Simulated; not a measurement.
## AlRu (Pm-3m) under uniaxial strain along [110]

Wanted: the shifts of the zone-centre modes of AlRu (Pm-3m) with strain.

Calculated with an electronic-structure code; DFT PBEsol, scalar-relativistic, plane waves, PAW; PAW set soft_1.

### Step 1. The structure

Symmetry: Pm-3m, No. 221, cubic system. The conventional cell has a = 2.992 Å, b = 2.992 Å, c = 2.992 Å, α = 90.00°, β = 90.00°, γ = 90.00°. Nearest to Al lie 8 Ru at 2.59 Å. Nearest to Ru lie 8 Al at 2.59 Å. Farther neighbours are not listed.

### Step 2. Relaxation

Harmonic phonons are second derivatives at a point where the forces vanish, and they are wanted at zero stress, so atoms and cell are relaxed first.

input.yaml

```yaml
crystal:
  lattice:
    - [2.9916, 0.0, 0.0]
    - [0.0, 2.9916, 0.0]
    - [0.0, 0.0, 2.9916]
  atoms:
    - { symbol: Al, position: [0.0, 0.0, 0.0] }
    - { symbol: Ru, position: [0.5, 0.5, 0.5] }
kpoints:
  mp_grid: { grid: [14, 14, 14] }
hamiltonian:
  xc: pbesol
  pseudopotentials: { kind: paw, paw: { folder: soft_1 }, xc_functional: pbe }
scf:
  occupations: { method: gaussian, width: 0.1 }
output:
  forces: true
  stress: true
  eigenvalues: true
relax:
  adjacent_minimum: "off"
  f_tol: 0.005
  max_steps: 80
  cell: { stress_tol: 0.05 }
```

Run with:

```console
> dft run input.yaml --threads 4 --pin off --max-ram 10240MiB --backend cpu --events-out ev --progress --plain --runs-dir out
```

Numbers of over 12 decimals in the logs are rounded to 6 here.

The log of the run:

```text
Engine: dft, x86_64-unknown-linux-gnu
Pseudopotentials: kind: paw
Pseudopotential: Al, paw, valence charge 3, recommended cutoff 420 eV (normal), soft_1/Al.paw
Pseudopotential: Ru, paw, valence charge 16, recommended cutoff 420 eV (normal), soft_1/Ru.paw
Functional definition: PBEsol
  exchange = pbesol_x
  correlation = pbesol_c
Crystal: 2 atoms, lattice volume = 26.774 Å³
Basis set: ecut = 420 eV, 485 PW (Γ), exchange–correlation on 40×40×40 points (8 copies of the dense FFT grid, shifted against one another)
Bands: 14, of which v1, the nominal top of the filled ones, is band 10 counted from 1 (9 counted from 0)
Symmetry: 48 space group operations
Space group: Pm-3m (ITA 221), of the structure as read, at distance tolerance 3.0e-5 Å
k-points: 120 of 2744
Non-local potential: Al, projectors of the file, l = 0: 2, l = 1: 2, l = 2: 1
Non-local potential: Ru, projectors of the file, l = 0: 3, l = 1: 2, l = 2: 2, l = 3: 1
PAW form: soft (Blöchl's): semilocal exchange-correlation on the pseudo side does not see the compensation charge
PAW frozen core: Al, regenerated for the run's functional, and the local potential with it (the file was generated under x = pbe(κ = 0.804, μ = 0.219515), c = pbe(β = 0.066725))
PAW frozen core: Ru, regenerated for the run's functional, and the local potential with it (the file was generated under x = pbe(κ = 0.804, μ = 0.219515), c = pbe(β = 0.066725))
PAW one-centre angular grid: Al, 110 points (default); XC on 64 Gauss nodes
PAW one-centre angular grid: Ru, 590 points (default); XC on 64 Gauss nodes
Initial density: superposition of atomic densities (chi_scale 0.1, normalization cell, long waves kept (reshape's long-wave potential 0.00 eV rms))
Initial wavefunctions: pseudopotential atomic-orbital guess
Functional: x = pbesol(κ = 0.804, μ = 0.123457), c = pbesol(β = 0.046)
SCF iter   1: F=—  HF=-6343.380031 eV  |F-HF|=—  |Δ(HF+E_count)|=         —  Δρ=1.16e-1  dr2=4.36e0  ethr=3.10e-3  ⟨swp⟩=4.8  Hψ=8512  notcnv=0
preconditioner: auto → none  [metal: Δε(μ)=0.017 eV  Ē_g=8.773 eV  σ=0.100 eV  W_gap=0.10  n_scr=6 (ndim 8)  ℏωp=23.8 eV  f_vac=0.000  D(μ)=1.37/eV (n_scr^D=18)  sad-step TF]
SCF iter   2: F=—  HF=-6342.711773 eV  |F-HF|=—  |Δ(HF+E_count)|=   6.68e-1  Δρ=6.89e-2  dr2=1.59e0  ethr=3.10e-3  ⟨swp⟩=2.9  Hψ=3920  notcnv=0  defer=29
SCF iter   3: F=—  HF=-6342.346595 eV  |F-HF|=—  |Δ(HF+E_count)|=   3.65e-1  Δρ=3.98e-3  dr2=4.62e-3  ethr=3.10e-3  ⟨swp⟩=2.2  Hψ=2801  notcnv=0  defer=29
SCF iter   4: F=—  HF=-6342.345865 eV  |F-HF|=—  |Δ(HF+E_count)|=   7.29e-4  Δρ=4.95e-4  dr2=1.30e-5  ethr=2.43e-5  ⟨swp⟩=1.5  Hψ=2747  notcnv=0  defer=18
SCF iter   5: F=—  HF=-6342.345890 eV  |F-HF|=—  |Δ(HF+E_count)|=   2.48e-5  Δρ=1.31e-4  dr2=3.45e-6  ethr=6.84e-8  ⟨swp⟩=2.0  Hψ=2801  notcnv=0  defer=18
SCF iter   6: F=-6342.345889 eV  HF=-6342.345889 eV  |F-HF|=1.24e-8  |Δ(HF+E_count)|=   9.95e-7  Δρ=7.86e-6  dr2=1.50e-8  ethr=5.26e-10  ⟨swp⟩=4.0  Hψ=7546  notcnv=0
SCF 1 converged in 6 iterations: F = -6342.345889 eV  dr2 = 1.50e-8
  greatest PAW one-centre occupation: 1.000 electrons in one spin orbital (limit 2), on the Ru atom at site 1 (counted from 0), in its partial waves of l = 0
relax step   1: F+E_penalty+E_count = -6342.34588909 eV  Δ(F+E_penalty+E_count) = +0.000e0 eV  max|allowed force component| = 4.063e-29 eV/Å  Δτ_max = 0.0000 Å  P = -3.285 GPa  Ω = 26.774 Å³  (6 SCF iters, dr2 threshold 1.00e-7 eV, accepted)
Crystal: 2 atoms, lattice volume = 26.257 Å³
Initial density: handed on by an earlier stage of this run
Initial wavefunctions: those handed on with the density
iter 1 solved again at ethr=1.13e-5 eV; its pass at ethr=3.10e-3 eV (dr2=2.14e-3 eV) is discarded
SCF iter   1: F=—  HF=-6342.350723 eV  |F-HF|=—  |Δ(HF+E_count)|=         —  Δρ=2.34e-3  dr2=1.98e-3  ethr=1.13e-5  ⟨swp⟩=1.0  Hψ=10517  notcnv=0
preconditioner: auto → none  [metal: Δε(μ)=0.024 eV  Ē_g=9.045 eV  σ=0.100 eV  W_gap=0.13  n_scr=6 (ndim 8)  ℏωp=24.0 eV  f_vac=0.000  D(μ)=1.84/eV (n_scr^D=18)]
SCF iter   2: F=—  HF=-6342.350306 eV  |F-HF|=—  |Δ(HF+E_count)|=   4.18e-4  Δρ=8.52e-4  dr2=2.35e-4  ethr=1.04e-5  ⟨swp⟩=1.1  Hψ=1704  notcnv=0
SCF iter   3: F=—  HF=-6342.350241 eV  |F-HF|=—  |Δ(HF+E_count)|=   6.44e-5  Δρ=1.18e-4  dr2=3.78e-6  ethr=1.24e-6  ⟨swp⟩=2.0  Hψ=1996  notcnv=0
SCF iter   4: F=—  HF=-6342.350268 eV  |F-HF|=—  |Δ(HF+E_count)|=   2.64e-5  Δρ=1.75e-5  dr2=1.71e-8  ethr=1.99e-8  ⟨swp⟩=2.3  Hψ=2270  notcnv=0
iter 5 did not close the SCF: its close was put off for the readings that it lacked (scf_convergence_deferred on its scf_iter line)
SCF iter   5: F=-6342.350268 eV  HF=-6342.350268 eV  |F-HF|=3.62e-10  |Δ(HF+E_count)|=   1.24e-8  Δρ=1.17e-6  dr2=4.67e-10  ethr=9.00e-11  ⟨swp⟩=2.1  Hψ=2391  notcnv=0
SCF iter   6: F=-6342.350268 eV  HF=-6342.350268 eV  |F-HF|=1.18e-11  |Δ(HF+E_count)|=  1.11e-10  Δρ=2.37e-7  dr2=1.77e-11  ethr=2.46e-12  ⟨swp⟩=1.0  Hψ=4464  notcnv=0
SCF 2 converged in 6 iterations: F = -6342.350268 eV  dr2 = 1.77e-11
relax step   2: F+E_penalty+E_count = -6342.35026761 eV  Δ(F+E_penalty+E_count) = -4.379e-3 eV  max|allowed force component| = 3.147e-30 eV/Å  Δτ_max = 0.0000 Å  P = +0.894 GPa  Ω = 26.257 Å³  energy of the carried Pulay correction = +4.033e-4 eV  (6 SCF iters, dr2 threshold 2.00e-7 eV, accepted)
Crystal: 2 atoms, lattice volume = 26.366 Å³
iter 1 solved again at ethr=4.48e-7 eV; its pass at ethr=3.10e-3 eV (dr2=8.51e-5 eV) is discarded
SCF iter   1: F=—  HF=-6342.350473 eV  |F-HF|=—  |Δ(HF+E_count)|=         —  Δρ=4.92e-4  dr2=8.84e-5  ethr=4.48e-7  ⟨swp⟩=2.0  Hψ=9390  notcnv=0
preconditioner: auto → none  [metal: Δε(μ)=0.018 eV  Ē_g=9.019 eV  σ=0.100 eV  W_gap=0.10  n_scr=6 (ndim 8)  ℏωp=24.0 eV  f_vac=0.000  D(μ)=1.86/eV (n_scr^D=18)]
SCF iter   2: F=—  HF=-6342.350480 eV  |F-HF|=—  |Δ(HF+E_count)|=   7.18e-6  Δρ=1.80e-4  dr2=1.05e-5  ethr=4.48e-7  ⟨swp⟩=1.1  Hψ=1720  notcnv=0
SCF iter   3: F=—  HF=-6342.350477 eV  |F-HF|=—  |Δ(HF+E_count)|=   3.00e-6  Δρ=2.79e-5  dr2=2.42e-7  ethr=5.52e-8  ⟨swp⟩=1.7  Hψ=1936  notcnv=0
iter 4 did not close the SCF: its close was put off for the readings that it lacked (scf_convergence_deferred on its scf_iter line)
SCF iter   4: F=-6342.350477 eV  HF=-6342.350477 eV  |F-HF|=4.12e-10  |Δ(HF+E_count)|=   4.55e-8  Δρ=4.05e-6  dr2=9.97e-10  ethr=1.28e-9  ⟨swp⟩=2.1  Hψ=2104  notcnv=0
iter 5 did not close the SCF: its close was put off for the readings that it lacked (scf_convergence_deferred on its scf_iter line)
SCF iter   5: F=-6342.350477 eV  HF=-6342.350477 eV  |F-HF|=5.18e-11  |Δ(HF+E_count)|=  5.50e-10  Δρ=4.92e-7  dr2=6.11e-11  ethr=5.25e-12  ⟨swp⟩=2.6  Hψ=2876  notcnv=0
SCF iter   6: F=-6342.350477 eV  HF=-6342.350477 eV  |F-HF|=3.64e-12  |Δ(HF+E_count)|=  1.00e-11  Δρ=6.53e-8  dr2=1.03e-12  ethr=1.00e-12  ⟨swp⟩=1.0  Hψ=3840  notcnv=0
SCF 3 converged in 6 iterations: F = -6342.350477 eV  dr2 = 1.03e-12
relax step   3: F+E_penalty+E_count = -6342.35047695 eV  Δ(F+E_penalty+E_count) = -2.093e-4 eV  max|allowed force component| = 3.188e-30 eV/Å  Δτ_max = 0.0000 Å  P = -0.023 GPa  Ω = 26.366 Å³  energy of the carried Pulay correction = +3.177e-4 eV  (6 SCF iters, dr2 threshold 2.00e-7 eV, accepted)
Initial wavefunctions: pseudopotential atomic-orbital guess (no wavefunctions were taken with the density)
iter 1 solved again at ethr=1.13e-8 eV; its pass at ethr=3.10e-3 eV (dr2=2.15e-6 eV) is discarded
SCF iter   1: F=—  HF=-6342.350145 eV  |F-HF|=—  |Δ(HF+E_count)|=         —  Δρ=2.66e-5  dr2=2.16e-8  ethr=1.13e-8  ⟨swp⟩=3.2  Hψ=13716  notcnv=0
preconditioner: auto → none  [metal: Δε(μ)=0.021 eV  Ē_g=9.017 eV  σ=0.100 eV  W_gap=0.12  n_scr=6 (ndim 8)  ℏωp=24.0 eV  f_vac=0.000  D(μ)=1.86/eV (n_scr^D=18)]
SCF iter   2: F=—  HF=-6342.350170 eV  |F-HF|=—  |Δ(HF+E_count)|=   2.54e-5  Δρ=1.25e-5  dr2=4.26e-9  ethr=1.13e-10  ⟨swp⟩=2.0  Hψ=2716  notcnv=0
SCF iter   3: F=—  HF=-6342.350170 eV  |F-HF|=—  |Δ(HF+E_count)|=   1.23e-8  Δρ=1.92e-6  dr2=1.22e-10  ethr=2.24e-11  ⟨swp⟩=2.7  Hψ=2818  notcnv=0
iter 4 did not close the SCF: its close was put off for the readings that it lacked (scf_convergence_deferred on its scf_iter line)
SCF iter   4: F=-6342.350170 eV  HF=-6342.350170 eV  |F-HF|=1.36e-11  |Δ(HF+E_count)|=  3.05e-10  Δρ=4.10e-7  dr2=6.78e-12  ethr=1.00e-12  ⟨swp⟩=1.6  Hψ=2364  notcnv=0
iter 5 did not close the SCF: its close was put off for the readings that it lacked (scf_convergence_deferred on its scf_iter line)
SCF iter   5: F=-6342.350170 eV  HF=-6342.350170 eV  |F-HF|=1.82e-12  |Δ(HF+E_count)|=  1.36e-11  Δρ=5.72e-8  dr2=5.64e-13  ethr=1.00e-12  ⟨swp⟩=1.0  Hψ=1680  notcnv=0
iter 6 did not close the SCF: its close was put off for the readings that it lacked (scf_convergence_deferred on its scf_iter line)
SCF iter   6: F=-6342.350170 eV  HF=-6342.350170 eV  |F-HF|=0.00e0  |Δ(HF+E_count)|=  1.82e-12  Δρ=4.06e-9  dr2=2.79e-15  ethr=1.00e-12  ⟨swp⟩=1.0  Hψ=1680  notcnv=0
iter 7 did not close the SCF: its close was put off for the readings that it lacked (scf_convergence_deferred on its scf_iter line)
SCF iter   7: F=-6342.350170 eV  HF=-6342.350170 eV  |F-HF|=1.82e-12  |Δ(HF+E_count)|=    0.00e0  Δρ=8.76e-10  dr2=1.79e-16  ethr=1.00e-12  ⟨swp⟩=1.0  Hψ=1680  notcnv=0
SCF iter   8: F=-6342.350170 eV  HF=-6342.350170 eV  |F-HF|=1.82e-12  |Δ(HF+E_count)|=  1.82e-12  Δρ=1.85e-10  dr2=2.56e-18  ethr=1.00e-12  ⟨swp⟩=2.0  Hψ=4306  notcnv=0
SCF 4 converged in 8 iterations: F = -6342.350170 eV  dr2 = 2.56e-18
relax step   4: F+E_penalty+E_count = -6342.35017004 eV  Δ(F+E_penalty+E_count) = +3.069e-4 eV  max|allowed force component| = 3.188e-30 eV/Å  Δτ_max = 0.0000 Å  P = -0.028 GPa  Ω = 26.366 Å³  stress off target by 2.79e-2 GPa  SCF on the basis re-selected at this cell (its energy is not comparable with the rows above)  (8 SCF iters)
basis re-selected at this cell: Δ(F+E_penalty+E_count) = +3.069e-4 eV, ΔP = -0.005 GPa vs the last step (what re-selecting the basis moved, of the pressure what is left beyond the Pulay correction that the steps carried, after the strain that the cell walked since its last selection, with what the two solves' SCF thresholds leave and, on support functions, any second-order correction that the steps lacked; it is no m [...]
SCF converged after 8 iterations
Free energy (F): -6342.350170 eV
Harris-Foulkes:  -6342.350170 eV  (|F-HF|=1.82e-12)
Internal energy: -6342.340882 eV  (E = F + TS)
E sigma→0 (E₀):  -6342.345526 eV
Entropy (-TS):   -0.009288 eV (-4.644 meV/atom)
Fermi energy:    16.177682 eV
--- Per-component energies (eV) ---
  E_band       = -118.719749
  E_kinetic    = 488.708796
  E_local      = -1797.786361  (includes V_loc(G=0)·N_el)
  E_nonlocal   = 427.499847
  E_hartree    = 651.146141
  E_xc         = -208.492801
  E_vxc        = -246.448184  (∫ρ·V_xc dr)
  E_paw        = -3898.628109  (= ΣΔE_a)
  E_vpaw       = -292.986779  (= ΣTr[D̂ρ^β])
  E_aug_tail   = 0.000651  (compensation charges beyond the density's cutoff)
  E_ewald      = -2005.061481
  E_core_change = 0.272436  (= ΣΔE_core)
  E_smearing   = -0.009288  (= −TS)
  E_closure    = 0.000000  (closes the sum)
  Σ components = -6342.350170   (vs F -6342.350170, Δ=0.00e0)
--- Forces (eV/Å), atoms counted from 1 ---
  atom   1  Al    -0.00000000     0.00000000     0.00000000
  atom   2  Ru     0.00000000     0.00000000     0.00000000
  max |Σ_I F_I| component: 6.31e-30 eV/Å
--- Stress (GPa, compression-positive) ---
       -0.027908       0.000000      -0.000000
        0.000000      -0.027908       0.000000
       -0.000000       0.000000      -0.027908
  P = ⅓ Tr σ = -0.0279 GPa (-0.279 kbar)
--- Band table (eV; the first three rows and the last of 120) ---
  k-point 0: bands = [... 6 lower, 12.5057, 16.3747, 16.3747, 16.3747, 22.3188, 22.3188, 22.3188, 27.2242]
  k-point 1: bands = [... 6 lower, 12.5421, 16.2478, 16.2478, 16.3872, 21.8353, 22.5194, 22.5194, 26.9927]
  k-point 2: bands = [... 6 lower, 12.6419, 15.9248, 15.9248, 16.4225, 20.8101, 23.0640, 23.0640, 26.3920]
  k-point 119: bands = [... 6 lower, 11.4647, 17.8450, 17.8450, 18.8744, 20.3135, 20.3135, 20.3135, 24.8935]
--- Relaxed structure (3 steps of the walk, 3 accepted, 1 SCFs on fresh bases) ---
  F+E_penalty+E_count = -6342.35017004 eV   max|allowed force component| = 3.188e-30 eV/Å   (the final SCF, on the basis selected at the relaxed cell)
  cell:  # Å, volume = 26.3658 Å³
    - [2.976325, 0, 0]
    - [0, 2.976325, 0]
    - [0, 0, 2.976325]
  atoms:
    - { symbol: Al, position: [0, 0, 0] }
    - { symbol: Ru, position: [0.5, 0.5, 0.5] }
```

The job ended after 2.4 s (4 threads of Intel Xeon Platinum 8488C (Sapphire Rapids), shared host; peak memory 0.41 GiB).

Step by step:

| step | energy less that of the first step (eV) | largest force component (eV/Å) | pressure (GPa) | volume (Å³) |
| --- | --- | --- | --- | --- |
| 1 | 0.0000 | 0.0000 | -3.29 | 26.77 |
| 2 | -0.0044 | 0.0000 | 0.89 | 26.26 |
| 3 | -0.0046 | 0.0000 | -0.02 | 26.37 |
| 4* | -0.0043 | 0.0000 | -0.03 | 26.37 |

Relaxation steps marked * repeat the geometry before them on a plane-wave basis chosen anew for their cell, so energy and pressure can jump there.

Forces are held to the 48 operations that the run works with; a distortion that breaks them can't arise in this run.

| conventional cell, symmetrised | before | after | change |
| --- | --- | --- | --- |
| a (Å) | 2.992 | 2.976 | -0.5 % |
| b (Å) | 2.992 | 2.976 | -0.5 % |
| c (Å) | 2.992 | 2.976 | -0.5 % |
| volume (Å³/atom) | 13.39 | 13.18 | -1.5 % |

The relaxed structure:

```xyz
2
Lattice="2.9763 0.0000 0.0000 0.0000 2.9763 0.0000 0.0000 0.0000 2.9763" Properties=species:S:1:pos:R:3 pbc="T T T"
Al    0.0000    0.0000    0.0000
Ru    1.4882    1.4882    1.4882
```

Numbers from this step:

| Item | Value |
| --- | --- |
| pressure | -0.02791 GPa |
| volume per atom | 13.18 Å³ |
| gap on the k-mesh | 0 eV |

In this step the volume went from 13.39 to 13.18 Å³/atom.

### Step 3. Tight relaxation

Phonons need small forces and stress, so the relaxation is finished with tight tolerances on 16×16×16 k points.

input.yaml, the sections that differ from step 2:

```yaml
crystal:
  lattice:
    - [2.9763250966, 0.0, 0.0]
    - [0.0, 2.9763250966, 0.0]
    - [0.0, 0.0, 2.9763250966]
  atoms:
    - { symbol: Al, position: [0.0, 0.0, 0.0] }
    - { symbol: Ru, position: [0.5, 0.5, 0.5] }
kpoints:
  mp_grid: { grid: [16, 16, 16] }
scf:
  occupations: { method: methfessel_paxton, width: 0.2 }
relax:
  adjacent_minimum: "off"
  f_tol: 0.001
  max_steps: 60
  cell: { stress_tol: 0.01 }
# hamiltonian, output: as in step 2
```

The log of the run:

```text
[...]
Crystal: 2 atoms, lattice volume = 26.366 Å³
Basis set: ecut = 420 eV, 485 PW (Γ), exchange–correlation on 40×40×40 points (8 copies of the dense FFT grid, shifted against one another)
Bands: 14, of which v1, the nominal top of the filled ones, is band 10 counted from 1 (9 counted from 0)
Symmetry: 48 space group operations
[...]
k-points: 165 of 4096
[...]
k-point 164: bands = [... 6 lower, 11.4700, 17.8493, 17.8493, 18.8853, 20.3198, 20.3198, 20.3198, 24.9045]
--- Relaxed structure (3 steps of the walk, 3 accepted, 1 SCFs on fresh bases) ---
[...]
cell:  # Å, volume = 26.3573 Å³
    - [2.976006, 0, 0.0]
    - [0, 2.976006, 0]
    - [0.0, 0, 2.976006]
  atoms:
    - { symbol: Al, position: [0, 0, 0.0] }
    - { symbol: Ru, position: [0.5, 0.5, 0.5] }
[key lines of the parts left out:]
SCF converged after 5 iterations
Free energy (F): -6342.349559 eV
Fermi energy:    16.200794 eV
P = ⅓ Tr σ = -0.0002 GPa (-0.002 kbar)
```

Elapsed: 2.8 s, on 4 threads; peak memory 0.44 GiB; 9.4 s of CPU time.

Little changed from the start: no atom moved by 0.005 Å and no cell edge by 0.1 %.

This step gave:

| Quantity | Value |
| --- | --- |
| pressure | -2.00e-4 GPa |

The forces vanish by symmetry and the pressure is 0.000 GPa, within the tolerances set. The cell now holds 13.18 Å³/atom.

### Step 4. Zone-centre response at rest

The force constants come from the linear response of the density to a displacement.

The modes at rest are the reference of the series.

input.yaml, the sections that differ from step 3:

```yaml
crystal:
  lattice:
    - [2.9760064482, 0.0, 0.0]
    - [0.0, 2.9760064482, 0.0]
    - [0.0, 0.0, 2.9760064482]
  atoms:
    - { symbol: Al, position: [0.0, 0.0, 0.0] }
    - { symbol: Ru, position: [0.5, 0.5, 0.5] }
output:
  eigenvalues: true
phonons:
  method: dfpt
# kpoints, hamiltonian, scf: as in step 3
# relax: removed
```

The log of the run:

```text
[...]
Crystal: 2 atoms, lattice volume = 26.357 Å³
Basis set: ecut = 420 eV, 485 PW (Γ), exchange–correlation on 40×40×40 points (8 copies of the dense FFT grid, shifted against one another)
Bands: 14, of which v1, the nominal top of the filled ones, is band 10 counted from 1 (9 counted from 0)
Symmetry: 48 space group operations
k-points: 405 of 4096 (irreducible under 8 space group operations, time reversal used)
[...]
SCF iter   1: F=—  HF=-6343.381179 eV  |F-HF|=—  |Δ(HF+E_count)|=         —  Δρ=1.17e-1  dr2=4.25e0  ethr=3.10e-3  ⟨swp⟩=4.8  Hψ=27159  notcnv=0
[...]
SCF iter   8: F=-6342.349559 eV  HF=-6342.349559 eV  |F-HF|=0.00e0  |Δ(HF+E_count)|=  1.82e-12  S|Δr|=    0.00e0  Δρ=3.34e-8  dr2=1.34e-13  ethr=1.00e-12  ⟨swp⟩=3.0  Hψ=20661  notcnv=0
SCF 1 converged in 8 iterations: F = -6342.349559 eV  dr2 = 1.34e-13
[...]
DFPT response loops at Γ: preconditioner auto → Kerker (q_TF=auto, 2.583 Å⁻¹) (partly filled bands, converged f_vac=0.000); β = 1.00, the filter's whole step (`scf.mixing.beta` (0.50) is not read by the response loops under this deck's `scf.mixing.preconditioner`; to damp them name `kerker` or `kerker_dos`, under which they read `scf.mixing.beta`, and type it under 1.00, their step now; both keys bind the ground state too); Broyden in place of MSR1
SCF converged after 8 iterations
[...]
Free energy (F): -6342.349559 eV
[...]
Internal energy: -6342.348261 eV  (E = F + TS)
E sigma→0 (E₀):  -6342.349234 eV
Entropy (-TS):   -0.001298 eV (-0.649 meV/atom)
Fermi energy:    16.200794 eV
[...]
--- Band table (eV; the first three rows and the last of 405) ---
  k-point 0: bands = [... 6 lower, 12.5077, 16.3820, 16.3820, 16.3820, 22.3280, 22.3280, 22.3280, 27.2328]
  k-point 1: bands = [... 6 lower, 12.5360, 16.2838, 16.2838, 16.3916, 21.9482, 22.4826, 22.4826, 27.0538]
  k-point 2: bands = [... 6 lower, 12.6131, 16.0249, 16.0249, 16.4192, 21.0919, 22.9112, 22.9112, 26.5748]
  k-point 404: bands = [... 6 lower, 11.4700, 17.8493, 17.8493, 18.8853, 20.3198, 20.3198, 20.3198, 24.9045]
--- Phonons (Γ-DFPT): 2 representative perturbations + reference, on 405 of 4096 k-points (Σ response iterations 6) ---
  k mesh reduced under 8 symmetry operations, with k and −k counted as one. Each operation leaves every solved perturbation unchanged. A smaller set is not used because it would not reduce the number of displacements times k-points to solve
  ASR residual: 1.434e-5 → 0.000e0 eV/Å²; symmetrization residual: 2.532e-6 eV/Å²
  ASR residual per site (eV/Å²): 1.43e-5 9.85e-6
  Γ frequencies (cm⁻¹): 0.00 0.00 0.00 321.47 321.47 321.47
  non-analytic LO–TO correction: not included (Born effective charges unavailable; polar crystals: no LO–TO splitting at Γ)
```

Wall time 7.7 s (4 threads); peak memory 0.73 GiB.

In the SCF lines HF is the Harris–Foulkes energy and dr2 the Hartree energy of the density residual, in eV; the loop may stop once dr2 is under the threshold and the program's other checks hold. Hψ counts applications of the Hamiltonian.

This step gave:

```
sum-rule residual before enforcement                    : 1.43e-5 eV/Å²
point group                                             : m-3m
highest optical mode at the zone centre (no LO-TO term) : 321.5 cm⁻¹
lowest optical zone-centre mode                         : 321.5 cm⁻¹
```

Patterns of degenerate modes are one choice out of their space. The modes at Γ (shares of kinetic energy by element, %):

| mode | frequency (cm⁻¹) | symmetry | Al % | Ru % |
| --- | --- | --- | --- | --- |
| 1 | 0.0 | acoustic | 21 | 79 |
| 2 | 0.0 | acoustic | 21 | 79 |
| 3 | 0.0 | acoustic | 21 | 79 |
| 4 | 321.5 | T1u | 79 | 21 |
| 5 | 321.5 | T1u | 79 | 21 |
| 6 | 321.5 | T1u | 79 | 21 |

Displacements in mode 4 (321.5 cm⁻¹), the largest set to 1:
```
Al1  0.00  0.00  1.00
Ru2  0.00  0.00 -0.27
```

Before it was imposed, the acoustic sum rule was missed by 1.4e-5 eV/Å². Small misses are needed for a sound result but don't prove that mesh and cutoff are converged. The lowest optical mode is real, 321 cm⁻¹.

(Continued in part 2 of 2.)

[Logs are printed without paths, hosts, clocks, repeated set-up lines and the standing remarks that a program may print on its own settings, such as how far it seeks lower states.]

[Hosts, paths, dates, database ids (printed as entryN), source tags and the programs' standing remarks are cut or masked in the printed files.]
